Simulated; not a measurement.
## ScH3: rattling a relaxed structure

Theory: DFT PBE, scalar-relativistic, plane waves, PAW. Plane waves to 420 eV, a k mesh through Γ of 16×16×16 on the computed 4-atom cell and Gaussian smearing (0.10 eV); no spin polarisation.

The cell below (4 atoms, Pm-3m (No. 221)) is relaxed within its symmetry. It is a trial structure, and others of ScH3 can lie lower.

```
Sc H
1.0
     3.06425    0.00000    0.00000
     0.00000    3.06425    0.00000
     0.00000    0.00000    3.06425
Sc H
1 3
Direct
  0.00000 0.00000 0.00000
  0.00000 0.50000 0.50000
  0.50000 0.00000 0.50000
  0.50000 0.50000 0.00000
```

For the test a repeat of it with 8 atoms was strained at random by about 1.5 %, the atoms were moved at random (σ = 0.05 Å), and all was relaxed without symmetry on a coarse k mesh with 0.1 eV smearing.

The k mesh leaves about 4 meV/atom of noise in metals.

(1) Is the structure stable against such a distortion?

Answers

(1) It returns to Pm-3m (No. 221), within 1 meV/atom of the start's energy. No instability shows in this cell, though one random start can't exclude a very soft mode.

Cost: 3 runs of about 2.2 core-minutes in all, on AMD EPYC 7R43 (Zen 3) (shared hosts).